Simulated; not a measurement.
Computed with DFT PBE, scalar-relativistic, plane waves, PAW. Cutoff 420 eV, Γ-centred meshes of about 0.25 Å⁻¹ or finer for metals and 0.3 Å⁻¹ for insulators (2π included), Gaussian smearing. No spin polarisation.

All energies are static (0 K, no zero-point motion).

Compare these two cells of Zr₃H, each relaxed at this level.

1.

```yaml
crystal:
  lattice:
    - [3.25008, 0.00000, 0.00000]
    - [-1.62504, 2.81465, 0.00000]
    - [0.00000, 0.00000, 16.07361]
  atoms:
    - { symbol: Zr, position: [0.33333, 0.66667, 0.99430] }
    - { symbol: Zr, position: [0.66667, 0.33333, 0.17306] }
    - { symbol: Zr, position: [0.33333, 0.66667, 0.33525] }
    - { symbol: Zr, position: [0.66667, 0.33333, 0.49430] }
    - { symbol: Zr, position: [0.33333, 0.66667, 0.67306] }
    - { symbol: Zr, position: [0.66667, 0.33333, 0.83525] }
    - { symbol: H, position: [0.33333, 0.66667, 0.12239] }
    - { symbol: H, position: [0.66667, 0.33333, 0.62239] }
```

2.

```yaml
crystal:
  lattice:
    - [3.22236, 0.00000, 0.00000]
    - [-1.61118, 2.79065, 0.00000]
    - [0.00000, 0.00000, 15.87461]
  atoms:
    - { symbol: Zr, position: [0.33333, 0.66667, 0.08589] }
    - { symbol: Zr, position: [0.66667, 0.33333, 0.58588] }
    - { symbol: Zr, position: [0.33333, 0.66667, 0.41412] }
    - { symbol: Zr, position: [0.66667, 0.33333, 0.91412] }
    - { symbol: Zr, position: [0.33333, 0.66667, 0.75000] }
    - { symbol: Zr, position: [0.66667, 0.33333, 0.25000] }
    - { symbol: H, position: [0.00000, 0.00000, 0.00000] }
    - { symbol: H, position: [0.00000, 0.00000, 0.50000] }
```

Problem. Which form is favoured at zero pressure, and by what margin per atom?

Solution. Cell 1 is lower, by 26 meV/atom. Cell 1 has space group P6_3mc (No. 186), 18.4 Å³/atom and no gap on its mesh; cell 2 has space group P6_3/mmc (No. 194), 17.8 Å³/atom and no gap. Counting Zr atoms around H (those within 1.25 times the shortest such distance or 1.15 times the sum of covalent radii), cell 1 has H 4 and cell 2 has H 6. The lower one is the more open, so pressure narrows the difference. In cell 1, Zr on its first site is surrounded by 1 H at 2.06 Å and 12 Zr at 3.17–3.43 Å; Zr on its second site has 3 H at 2.05 Å and 12 Zr at 3.21–3.43 Å; around H lie 4 Zr at 2.05–2.06 Å, 6 H at 3.25 Å and 1 Zr at 3.42 Å; 1 more site not described. In cell 2, Zr on a site of symmetry 3m is surrounded by 3 H at 2.31 Å and 12 Zr at 3.20–3.30 Å; around Zr on a site of symmetry -6m2 lie 12 Zr at 3.20–3.22 Å; H has 6 Zr at 2.31 Å. Both come from trial cells of a structure search, whose lowest cell (Cmc2_1, 18.3 Å³/atom) lies 13 meV/atom below the lower of the two.

The k mesh leaves some 4 meV/atom of noise in the energy of each metallic cell. With hydrogen, zero-point motion can shift such differences by 10 meV/atom or more. Trial moments fell under 0.15 μB along the way in P6_3mc and P6_3/mmc; another start might hold them. With atoms moved at random, cell 1 (by 13 meV/atom) fell into a lower structure. Cell 2 had no clear such test and can be a saddle point. Some types were kept out of the candidates beforehand, so the set may lack a known form.

Wall-clock times with 8 atoms in the input, where recorded: PBE single point (2 runs), 6.6 to 14 s each; PBE cell relaxation (3 runs), 36 s to 2.2 min each. They ran on one thread of Intel Xeon 6975P-C (Granite Rapids). Launch command: `dft run input.yaml --threads 1 --pin off --max-ram 2560MiB --backend cpu --events-out ev --progress --plain --runs-dir out`. This isn't a like-for-like benchmark. The hosts were shared, so the times are rough. The program was a development build.
